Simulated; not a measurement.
**ZrRu (Pm-3m): test of the smearing width in Python**

How much does the smearing width move the energy of ZrRu (Pm-3m)? A script is to give a test of the smearing width; the system is ZrRu (Pm-3m).

All numbers are computed with an electronic-structure code, driven from Python. Level of theory: DFT PBEsol+D3(BJ), plane waves, PAW.

## 1. The system

Symmetry: Pm-3m, No. 221, cubic system. Conventional cell: a = 3.253 Å, b = 3.253 Å, c = 3.253 Å, α = 90.00°, β = 90.00°, γ = 90.00°. Zr (site symmetry m-3m) is surrounded by 8 Ru at 2.82 Å. Ru (site symmetry m-3m) has 8 Zr at 2.82 Å as nearest neighbours.

No structure file is read: the coordinates are typed or built in the script.

## 2. Script

smear_zrru.py

```python
"""How the energy of ZrRu depends on the smearing."""

import warnings

import dft as az
import matplotlib.pyplot as plt


def main() -> None:
    warnings.simplefilter("ignore", az.DeckWarning)

    system = (
        az.Lattice.cubic(3.253)
        .space_group(221)
        .atom("Zr", (0.5, 0.5, 0.5))
        .atom("Ru", (0.0, 0.0, 0.0))
    )

    job = system.calculation()
    job = job.functional("pbesol", dispersion="d3bj")
    job = job.pseudopotentials("paw").basis(260)
    job = job.kpoints(7)
    job = job.eigensolver("auto", mixed_precision=False)
    job = job.scf(max_iterations=100, lower_state_search="light")
    job = job.stress()

    rows = []
    for value in [0.25, 0.15, 0.1, 0.05, 0.025]:
        report = job.occupations("methfessel_paxton", width=value).run(threads=1, pin="off").report
        rows.append((value, report["free_energy_ev"] / len(report["lattice"]["sites"]), report["n_iterations"], sum(report["stress_gpa"][i][i] for i in range(3)) / 3, report["n_kpoints"]))

    print("  width (eV)   F/atom (eV)    iterations       P (GPa)      k-points")
    for row in rows:
        print(f"{str(row[0]):>12s}  {row[1]:12.5f}  {row[2]:12d}  {row[3]:12.3f}  {row[4]:12d}")

    # the last row is the reference
    for row in rows[:-1]:
        shift = 1000 * (row[1] - rows[-1][1])
        print(f"{row[0]}: {shift:+.2f} meV/atom" + ("  (within 5 meV)" if abs(shift) < 5 else ""))
    plt.figure(figsize=(4.5, 3))
    plt.plot([str(row[0]) for row in rows], [1000 * (row[1] - rows[-1][1]) for row in rows], "o-")
    plt.xlabel("width (eV)")
    plt.ylabel("F - F(last) (meV/atom)")
    plt.tight_layout()
    plt.savefig("smear.png", dpi=100)


if __name__ == "__main__":
    main()
```

## 3. The calls as engine input

The package turns the script's settings into the engine's input (first run):

```yaml
crystal:
  lattice:
    bravais: cubic
    a: 3.253
  space_group: 221
  atoms:
    - { symbol: Zr, position: [0.5, 0.5, 0.5] }
    - { symbol: Ru, position: [0.0, 0.0, 0.0] }
basis:
  ecutwfc: 260.0
kpoints:
  mp_grid:
    grid: [7, 7, 7]
hamiltonian:
  xc: pbesol
  dispersion: d3bj
  pseudopotentials:
    kind: paw
scf:
  max_iter: 100
  lower_state_search: light
  occupations:
    method: methfessel_paxton
    width: 0.25
  eigensolver:
    kind: auto
    mixed_precision: false
output:
  stress: true
```

## 4. The run

The run is started by

```sh
$ python smear_zrru.py
```

Log:

```text
  width (eV)   F/atom (eV)    iterations       P (GPa)      k-points
        0.25   -4973.27580             6        -9.597            20
        0.15   -4973.27462             6        -9.494            20
         0.1   -4973.27392             6        -9.376            20
        0.05   -4973.27341             6        -9.156            20
       0.025   -4973.27333             6        -9.149            20
0.25: -2.47 meV/atom  (within 5 meV)
0.15: -1.29 meV/atom  (within 5 meV)
0.1: -0.59 meV/atom  (within 5 meV)
0.05: -0.08 meV/atom  (within 5 meV)
```

Wall time 5.3 s (1 thread of Arm Neoverse V1, shared host); peak memory 0.39 GiB.

## 5. Inputs of later runs

The engine's inputs for some of the other runs:

Run 3, against run 1:

```diff
@@ -24 +24 @@
-    width: 0.25
+    width: 0.1
```

Run 4, against run 1:

```diff
@@ -24 +24 @@
-    width: 0.25
+    width: 0.05
```

Run 5, against run 1:

```diff
@@ -24 +24 @@
-    width: 0.25
+    width: 0.025
```

Lines on the test bed's own set-up are left out of the output.

## 6. What each run gave

From the records of these 5 runs:

```csv
run,width (eV),energy from run 5 (meV/atom),the same at zero width (meV/atom),pressure (GPa),SCF cycles,CPU time (s)
1,0.25,-2.47,-1.94,-9.60,6,0.69
2,0.15,-1.29,-0.80,-9.49,6,0.61
3,0.1,-0.59,-0.29,-9.38,6,0.53
4,0.05,-0.08,-0.06,-9.16,6,0.53
5,0.025,0.00,0.00,-9.15,6,0.54
```

Energies are free energies F = E - TS of the smeared occupations. 

## 7. Summary of results

| quantity | value |
| --- | --- |
| runs compared | 5 |
| last run but one, from the last | -0.08 meV/atom |
| within 5 meV/atom of the last run from | 0.25 |

Runs 1, 2, 3, 4, 5: each has a cutoff under the recommended one, so what rests on them isn't a property of the system. Going from 0.025 to 0.25 eV changes F by -2.5 meV an atom. This scheme is built to cancel the term in the square of the width, but that needs a smooth density of states and a fine mesh, and here a sizeable shift remains. The pressure moves from -9.15 to -9.60 GPa. Caveats:
- The cutoff lies under the one recommended for these potentials.
- Under the recommended cutoff a pressure can be off by several GPa, even in sign.
- The mesh is modest for a metal, so energies can be off by several to tens of meV an atom and pressures by half a GPa or more; differences at equal mesh fare better.
- The narrowest width needs the finest mesh, so the last row is no converged reference.
- Pressure is positive in compression.
